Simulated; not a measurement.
An input:

```yaml
crystal:
  lattice:
    - [2.5652057079, 0.0, 0.0]
    - [0.0, 2.5652057079, 0.0]
    - [0.0, 0.0, 2.5652057079]
  atoms:
    - { symbol: Os, position: [0.0, 0.0, 0.0] }
hamiltonian:
  xc: revpbe
  pseudopotentials:
    kind: paw
    paw:
      Os: "pseudopotentials/Os.paw"
basis:
  ecutwfc: 420
  fft_grid_basis: typed
kpoints:
  mp_grid: { grid: [20, 20, 20], shift: [0, 0, 0] }
magnetization:
  spin_polarized: false
scf:
  occupations: { method: fermi_dirac, width: 0.1 }
```

and its output:

```
Engine: dft, x86_64-unknown-linux-gnu
Pseudopotentials: kind: paw
Pseudopotential: Os, paw, valence charge 16, recommended cutoff 420 eV (normal) 
Functional definition: revPBE
  parameter kappa = 1.245
  parameter beta = 0.06672455060314922
  exchange = pbe_x(kappa = kappa, mu = beta*pi^2/3)
  correlation = pbe_c(beta = beta)
Crystal: 1 atoms, lattice volume = 16.880 Å³
Basis set: ecut = 420 eV, 341 PW (Γ)
Bands: 12, of which v1, the nominal top of the filled ones, is band 8 counted from 1 (7 counted from 0)
Symmetry: 48 space group operations
Space group: Pm-3m (ITA 221), of the structure as read, at distance tolerance 2.6e-5 Å
k-points: 286 of 8000
Non-local potential: Os, projectors of the file, l = 0: 3, l = 1: 2, l = 2: 2, l = 3: 1
PAW form: soft (Blöchl's): semilocal exchange-correlation on the pseudo side does not see the compensation charge
PAW frozen core: Os, regenerated for the run's functional, and the local potential with it (the file was generated under x = pbe(κ = 0.804, μ = 0.2195149727645171), c = pbe(β = 0.06672455060314922))
PAW one-centre angular grid: Os, 590 points (default); XC on 64 Gauss nodes
Initial density: superposition of atomic densities (neutral atoms: chi_scale 0, normalization atom), corrected by the library's trained network
Initial wavefunctions: pseudopotential atomic-orbital guess
Functional: x = revpbe(κ = 1.245, μ = 0.2195149727645171), c = pbe(β = 0.06672455060314922)
SCF iter   1: F=—  HF=-11392.418958 eV  |F-HF|=—  |Δ(HF+E_count)|=         —  Δρ=4.03e-3  dr2=1.60e-3  ethr=1.77e-3  ⟨swp⟩=5.0  Hψ=17537  notcnv=0
SCF iter   2: F=—  HF=-11392.419509 eV  |F-HF|=—  |Δ(HF+E_count)|=   5.51e-4  Δρ=2.25e-3  dr2=4.49e-4  ethr=1.00e-5  ⟨swp⟩=2.1  Hψ=6524  notcnv=0
SCF iter   3: F=—  HF=-11392.420041 eV  |F-HF|=—  |Δ(HF+E_count)|=   5.32e-4  Δρ=3.06e-4  dr2=1.05e-5  ethr=2.81e-6  ⟨swp⟩=2.3  Hψ=4455  notcnv=0
SCF iter   4: F=—  HF=-11392.420042 eV  |F-HF|=—  |Δ(HF+E_count)|=   1.36e-6  Δρ=3.55e-5  dr2=1.15e-7  ethr=6.55e-8  ⟨swp⟩=2.1  Hψ=4817  notcnv=0
iter 5 did not close the SCF: its close was put off for the readings that it lacked (scf_convergence_deferred on its scf_iter line)
SCF iter   5: F=-11392.420042 eV  HF=-11392.420042 eV  |F-HF|=7.40e-10  |Δ(HF+E_count)|=   4.49e-8  Δρ=3.31e-6  dr2=7.50e-10  ethr=7.19e-10  ⟨swp⟩=2.3  Hψ=5231  notcnv=0
SCF iter   6: F=-11392.420042 eV  HF=-11392.420042 eV  |F-HF|=1.27e-11  |Δ(HF+E_count)|=  8.71e-10  Δρ=5.04e-7  dr2=2.19e-11  ethr=4.69e-12  ⟨swp⟩=1.0  Hψ=9623  notcnv=0
SCF 1 converged in 6 iterations: F = -11392.420042 eV  dr2 = 2.19e-11
SCF converged after 6 iterations
Free energy (F): -11392.420042 eV
Harris-Foulkes:  -11392.420042 eV  (|F-HF|=1.27e-11)
Internal energy: -11392.370032 eV  (E = F + TS)
E sigma→0 (E₀):  -11392.395037 eV
Entropy (-TS):   -0.050010 eV (-50.010 meV/atom)
Fermi energy:    20.861479 eV
--- Per-component energies (eV) ---
  E_band       = -140.237208
  E_kinetic    = 561.841303
  E_local      = -1044.983564  (includes V_loc(G=0)·N_el)
  E_nonlocal   = -1.745243
  E_hartree    = 417.998464
  E_xc         = -265.611627
  E_vxc        = -282.227653  (∫ρ·V_xc dr)
  E_paw        = -9021.193459  (= ΣΔE_a)
  E_vpaw       = -209.118989  (= ΣTr[D̂ρ^β])
  E_aug_tail   = -0.000073  (compensation charges beyond the density's cutoff)
  E_ewald      = -2038.658321
  E_core_change = -0.017512  (= ΣΔE_core)
  E_smearing   = -0.050010  (= −TS)
  E_closure    = -0.000000  (closes the sum)
  Σ components = -11392.420042   (vs F -11392.420042, Δ=0.00e0)
```

Timing: the run behind this took 2.9 s (wall time) on 2 threads (processor not recorded). The program was a development build.
